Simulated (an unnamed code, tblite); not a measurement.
## A script for Zn3HgTe4 (GFN1-xTB)

These are simulated results from tblite 0.8.0, not measurements. The cell was built from a prototype and was relaxed with r2SCAN in plane waves (unnamed code). It may be hypothetical. All runs are without spin polarisation.

The symmetry is P-43m (No. 215, cubic); a = 6.227 Å in the conventional setting, 30.18 Å³ an atom. Zn is surrounded by 4 Te at 2.66 Å; Te is surrounded by 3 Zn at 2.66 Å and 1 Hg at 2.81 Å; Hg is surrounded by 4 Te at 2.81 Å.

tblite solves periodic systems at the zone centre alone, so the script builds a cluster of 2×2×2 conventional cells (64 atoms), which folds in a coarse mesh of k points.

Input script:

```python
import json
from ase import Atoms
from ase.build import make_supercell
from ase.units import Bohr, GPa, Hartree
from tblite.interface import Calculator

atoms = Atoms(['Zn', 'Te', 'Zn', 'Te', 'Zn', 'Te', 'Hg', 'Te'],
              cell=[[6.22710587, 0.0, 0.0], [0.0, 6.22710587, 0.0], [0.0, 0.0, 6.22710587]],
              scaled_positions=[[0.5, 0.0, 0.0], [0.760351832, 0.239648168, 0.239648168], [0.0, 0.5, 0.0], [0.239648168, 0.760351832, 0.239648168], [0.0, 0.0, 0.5], [0.239648168, 0.239648168, 0.760351832], [0.5, 0.5, 0.5], [0.760351832, 0.760351832, 0.760351832]],
              pbc=True)
cluster = make_supercell(atoms, [[2, 0, 0], [0, 2, 0], [0, 0, 2]])
calc = Calculator('GFN1-xTB', cluster.numbers, cluster.positions / Bohr, lattice=cluster.cell[:] / Bohr, periodic=cluster.pbc)
calc.set('temperature', 0.02 / Hartree)
calc.set('max-iter', 150)
res = calc.singlepoint()
levels = res.get('orbital-energies') * Hartree
nv = round(res.get('orbital-occupations').sum() / 2)
cells = len(cluster) // len(atoms)
out = {'energy_per_cell': res.get('energy') * Hartree / cells, 'homo': levels[nv - 1], 'lumo': levels[nv],
       'stress': (-res.get('virial') * Hartree / cluster.get_volume() / GPa).tolist(), 'charges': res.get('charges')[:len(atoms)].tolist(), 'electrons': 2 * nv / cells}
json.dump(out, open('results.json', 'w'))
for key, value in out.items():
    print(key, value)
```

Command: `python run.py`.

The log:

```
------------------------------------------------------------
  cycle        total energy    energy error   density error
------------------------------------------------------------
      1     -151.6469811196  -1.5136223E+02   5.9403461E-01
      2     -151.8762277913  -2.2924667E-01   3.3425308E-01
      3     -151.8790624836  -2.8346923E-03   7.0432679E-02
      4     -151.8800104014  -9.4791778E-04   5.3291592E-03
      5     -151.8801269275  -1.1652612E-04   2.1077751E-03
      6     -151.8801265555   3.7199587E-07   4.2463493E-04
      7     -151.8801285456  -1.9901236E-06   4.1023543E-05
      8     -151.8801285648  -1.9222512E-08   2.7416498E-06
------------------------------------------------------------

energy_per_cell -516.608600976053
homo -8.719335446505625
lumo -7.411202484660521
stress [[1.1999470302476731, -2.4994141055348555e-06, -2.4994140915251737e-06], [-2.4994141056209874e-06, 1.1999470302476651, -2.499414111703601e-06], [-2.4994140916313704e-06, -2.4994141114745674e-06, 1.1999470302477129]]
charges [0.21109374983883966, -0.1277965002554142, 0.21109374983883444, -0.1277965002554149, 0.2110937498388462, -0.1277965002554164, -0.1221688906456797, -0.12780808855575249]
electrons 32.0
```

The cycle table is in hartree for the whole cluster, and the lines after it are in eV (the energy for one cell). The printed stress is in GPa and positive in compression, and the pressure is its mean diagonal.

GFN1-xTB gives a gap of 1.31 eV. On the same cell, plane-wave PBE (unnamed code, 4×4×4 k points and the special points) gives a gap of 0.63 eV and r2SCAN a gap of 1.09 eV; on shared hosts these took about 23 and 44 core-seconds on the 8-atom cell. Spin-orbit coupling, left out in all these runs, can cut or reorder the gap by tenths of an eV, up to about 1 eV with Pb or Bi. xTB was fitted to molecules, so gaps, charges and pressures of solids can be far off, and the gap also depends on the size of the cluster.

The same script was run on cells scaled at fixed shape and fractional coordinates:

| volume (Å³/atom) | energy (meV/atom) | pressure (GPa, positive in compression) | gap (eV) |
| --- | --- | --- | --- |
| 26.56 | 121.4 | 10.68 | 2.58 |
| 28.37 | 34.2 | 5.09 | 1.88 |
| 30.18 | 0.0 | 1.20 | 1.31 |
| 31.99 | 3.0 | -1.58 | 0.85 |
| 33.81 | 32.9 | -3.60 | 0.47 |

A Birch-Murnaghan fit puts the minimum at 30.89 Å³/atom, 2.3 % above the given cell, with a bulk modulus of 49 GPa at fixed shape.

xTB was fitted mostly to molecules, and a small cluster samples few k points, so gaps, pressures and kinks along a curve can be far from a solid's.

Spin-orbit coupling is left out; in compounds of Pb, Bi, Tl or Hg it can lower a gap by up to about 1 eV, split its edges or invert the bands.
